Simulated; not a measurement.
## CsAlF4: Al-27 NMR of the central transition

Cell: a structure deposited in the COD, its atoms then relaxed with PBE in this cell.

Space group P-62m (No. 189); a = 9.5000, c = 3.7130 Å, γ = 120.00°.

```csv
site,Wyckoff,site symmetry,x,y,z
Cs,3g,m2m,0.5685,0.0000,0.5000
Al,3f,m2m,0.2190,0.0000,0.0000
F7,6j,m..,0.4245,0.1585,0.0000
F13,3g,m2m,0.2104,0.0000,0.5000
F16,3f,m2m,0.8439,0.0000,0.0000
```

One atom of each set is listed.

The numbers come from a DFT calculation (r2SCAN, plane waves and PAW, scalar-relativistic, 500 eV cutoff, Γ-centred 3×3×7 k-points, Fermi–Dirac smearing 0.02 eV).

Al-27 has I = 5/2 and Q = 146.6 mb (Pyykkö 2018); at 23.5 T its Larmor frequency is ν₀ = 260.9 MHz. Only the quadrupole interaction is simulated: positions count from each site's isotropic chemical shift, and J coupling is left out, as are shift anisotropy and dipolar coupling, which fast spinning averages.

Simulated pattern of one Al site (fast magic-angle spinning, Gaussian broadening 0.08 kHz):

| offset (kHz) | height |
| --- | --- |
| -1.891 | 0 |
| -1.810 | 5 |
| -1.730 | 8 |
| -1.649 | 9 |
| -1.569 | 9 |
| -1.488 | 9 |
| -1.408 | 10 |
| -1.327 | 16 |
| -1.247 | 38 |
| -1.166 | 51 |
| -1.086 | 75 |
| -1.005 | 91 |
| -0.925 | 71 |
| -0.844 | 64 |
| -0.763 | 62 |
| -0.683 | 63 |
| -0.602 | 67 |
| -0.522 | 77 |
| -0.441 | 100 |
| -0.361 | 87 |
| -0.280 | 67 |
| -0.200 | 56 |
| -0.119 | 21 |
| -0.039 | 1 |

Question: Which |C_Q| and η does the pattern imply?

Answer: The pattern spans 1.69 kHz before broadening and its centre of gravity is at -0.736 kHz, which fixes P_Q; the places of the horns and steps fix η. That gives P_Q = 5.66 MHz, |C_Q| = 5.59 MHz and η = 0.28. The sign of C_Q can't be read from the pattern.

The largest force is 0.4 eV/Å, so the atoms aren't at the calculated equilibrium and relaxing them would move these values. With these PAW files V_zz is typically within 2 to 3 % of all-electron values, but misses above 10 % occur on Al.

Run time: the run behind this (18 atoms in its input) took 59 s (wall time) on one thread of Intel Xeon Platinum 8488C (Sapphire Rapids). Command: `dft run input.yaml --threads 1 --pin off --max-ram 3072MiB --backend cpu --events-out ev --progress --plain --runs-dir out`. The host was shared with other jobs. The program was a development build.
